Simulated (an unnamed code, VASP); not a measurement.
As in VASP and in the unnamed code

File INCAR:

```
SYSTEM = As
  ALGO = Normal
  EDIFF = 1E-6
  EDIFFG = -0.04
  ENCUT = 600
  GGA = PE
  IBRION = 2
  ISIF = 3
  ISMEAR = 0
  LASPH = .True.
  LCHARG = .False.
  LREAL = .False.
  LWAVE = .False.
  NELM = 100
  NSW = 90
  PREC = Accurate
  SIGMA = 0.1
```

File KPOINTS:

```
k-points
0
Gamma
  4 4 8
  0 0 0
```

File POSCAR:

```
As
1.0
    6.4732979100      0.0000000000      0.0000000000
    0.0000000000      6.4732979100      0.0000000000
    0.0000000000      0.0000000000      2.3736579700
As
6
Direct
    0.1767953900      0.3232046100      0.0000000000
    0.3232046100      0.8232046100      0.0000000000
    0.8232046100      0.6767953900      0.0000000000
    0.6767953900      0.1767953900      0.0000000000
    0.0000000000      0.0000000000      0.0000000000
    0.5000000000      0.5000000000      0.0000000000
```

Input for the unnamed code:

```yaml
crystal:
  lattice:
    - [6.47329791, 0.0, 0.0]
    - [0.0, 6.47329791, 0.0]
    - [0.0, 0.0, 2.37365797]
  atoms:
    - { symbol: As, position: [0.17679539, 0.32320461, 0.0] }
    - { symbol: As, position: [0.32320461, 0.82320461, 0.0] }
    - { symbol: As, position: [0.82320461, 0.67679539, 0.0] }
    - { symbol: As, position: [0.67679539, 0.17679539, 0.0] }
    - { symbol: As, position: [0.0, 0.0, 0.0] }
    - { symbol: As, position: [0.5, 0.5, 0.0] }
basis:
  ecutwfc: 420
kpoints:
  mp_grid: { grid: [4, 4, 8] }
hamiltonian:
  xc: pbe
scf:
  occupations: { method: gaussian, width: 0.1 }
  lower_state_search: "off"
output:
  forces: true
  stress: true
  eigenvalues: true
relax:
  adjacent_minimum: "off"
  f_tol: 0.04
  max_steps: 70
  cell: { stress_tol: 0.4 }
```

Alike in both runs: task relaxation of cell and atoms; functional PBE; k mesh 4 × 4 × 8; occupations gaussian, width 0.1 eV; no spin polarisation.

|  | VASP | unnamed code |
| --- | --- | --- |
| version | VASP 6.6.1 | unnamed code |
| potentials or method | VASP PAW PBE potentials, release 64 (As) | scalar-relativistic, plane waves, PAW |
| plane-wave cutoff (eV) | 600 | 420 |
| valence electrons in the cell | 30 | 90 |

VASP gave:

```
gap on the k mesh at the Fermi level, each at its own relaxed structure (eV) : none
relaxed volume (Å³/atom)                                                     : 22.12
relaxed cell length with the largest relative difference (Å)                 : 2.788
energy change over the relaxation (meV/atom)                                 : -833
```

**Question.** What did the unnamed code give for the same quantities?

**Answer.** gap on the k mesh at the Fermi level, each at its own relaxed structure (eV): none; relaxed volume (Å³/atom): 22.06; relaxed cell length with the largest relative difference (Å): 2.784; energy change over the relaxation (meV/atom): -813.

A gap of «none» marks a metal or a gap that the smearing closes. The two sets of potentials don't hold the same shells in valence.

Caveats: the volume moved by over 15 %.

Cost of the runs:

|  | VASP | unnamed code |
| --- | --- | --- |
| wall time | not given | 146 s |
| run on | 1 core | 1 thread |
| processor | AMD EPYC 7R43 (Zen 3) | Arm Neoverse V1 |
| launch command | `mpirun -np 1 vasp_std > vasp.out` | `dft run input.yaml --threads 1 --pin off --max-ram 2560MiB --backend cpu --events-out ev --progress --plain --runs-dir out` |

Each run was timed once on a host shared with other jobs, which can slow it. The unnamed code's time covers its whole relaxation, of 11 steps. The unnamed code was a development build.
